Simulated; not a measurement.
## Li₂SiPbS₄: reading a single point

```xyz
8
Lattice="-3.3493 3.2767 3.8560 3.3357 -3.3389 3.8965 3.3541 3.3437 -3.9080" Properties=species:S:1:pos:R:3 pbc="T T T"
Li    0.0109    3.3559    1.8755
Li    3.3751   -0.0075    1.9252
Pb    0.0139   -0.0126    4.0081
Si    3.3317   -3.3186    3.8802
S     1.2638    1.1978    1.0964
S    -1.9996    2.0721    2.6673
S     2.0513    1.8938    5.0567
S     2.1660   -2.0722    2.7379
```

Level: r2SCAN, no spin polarisation; 500 eV; 4×4×4 (shifted by 0.5, 0, 0.5 steps) mesh; fermi-dirac occupations (width 0.0223 eV); the program, fixed geometry.

Task: What is the formation energy?

Result: -1.04 eV an atom against the elements' usual phases (free molecules for gases, crystals otherwise, with no correction for O₂ or N₂), so it is bound against them; other compounds may still compete. Relaxing would lower it.

Task: Where is the largest force?

Result: The largest is on Si4: 1.94 eV/Å, components (0.09, -1.88, 0.44). It makes 138° with the line to a nearest neighbour, S8 at 2.05 Å, pointing away from it.

Task: What is the band gap?

Result: The gap on the k mesh is 2.61 eV; the mesh may miss the band edges, so the true gap of this level can be smaller.

Task: Which orbitals make up the band edges?

Result: Within 0.7 eV of the edges, the states project mainly on S p (94 %) below the gap and on Pb p (68 %) above it.

Origin: a strained cell with displaced atoms, so it need not be a known compound. Caveats: an odd or shifted mesh can miss the band edges, so this level's true gap may be smaller; no spin-orbit coupling, which can shift this gap by tenths of an eV; atoms or cell far from equilibrium.

The run behind this (8 atoms in its input) took 45 s of wall time on 2 threads (processor not recorded). The program was a development build.
